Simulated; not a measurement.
Relaxing BeI₃

All numbers below come from DFT PBE, scalar-relativistic, plane waves, PAW. Cutoff 420 eV, Γ-centred k mesh, Gaussian smearing, no spin polarisation in the final step.

The start puts BeI₃ on the anti-Na3As structure type (P6_3/mmc, No. 194), with Be in place of As, I in place of Na, at a guessed volume.

```
CELL_PARAMETERS angstrom
5.91200 0.00000 0.00000
-2.95600 5.11994 0.00000
0.00000 0.00000 10.32841
ATOMIC_POSITIONS crystal
Be 0.33333 0.66667 0.25000
Be 0.66667 0.33333 0.75000
I 0.00000 0.00000 0.25000
I 0.00000 0.00000 0.75000
I 0.33333 0.66667 0.58330
I 0.66667 0.33333 0.08330
I 0.33333 0.66667 0.91670
I 0.66667 0.33333 0.41670
```

Cell and atoms relax at zero pressure; the relaxation can't lower the symmetry of the start. After a coarse first stage the cell is made exact in the group found at 0.06 Å.

Formation energies are uncorrected and refer to the elements' standard structures at the same level.

Task: Describe the relaxed structure.

Result: It keeps P6_3/mmc (No. 194), but not the shape of the type it started on. Conventional cell: a = 8.019 Å, c = 7.867 Å. Be is coordinated by 2 I at 2.15 Å; around I on Wyckoff site b (2 atoms of the primitive cell) lie 2 I at 3.93 Å; I on Wyckoff site f (4 atoms of the primitive cell) has 1 Be at 2.15 Å.

```
Be I
1.0
     8.01875    0.00000    0.00000
    -4.00937    6.94444    0.00000
     0.00000    0.00000    7.86663
Be I
2 6
Direct
  0.33333 0.66667 0.25000
  0.66667 0.33333 0.75000
  0.00000 0.00000 0.25000
  0.00000 0.00000 0.75000
  0.33333 0.66667 0.52322
  0.66667 0.33333 0.02322
  0.33333 0.66667 0.97678
  0.66667 0.33333 0.47678
```

Task: What are its volume, energy, density and gap?

Result: The volume per atom is 54.8 Å³. The density is 3.0 g/cm³. The energy over the elements is 0.02 eV/atom and the gap on the 6×6×6 mesh is 0 eV (a metal).

The final run used a 6×6×6 mesh on its 8-atom cell and 0.10 eV smearing. The k mesh leaves about 4 meV/atom of noise in metals. Weakly bound directions are ill-defined at this level, which has no dispersion term. Spin–orbit coupling is left out. A structure relaxed within its symmetry needn't be a true minimum. The steps took about 22 core-minutes in all.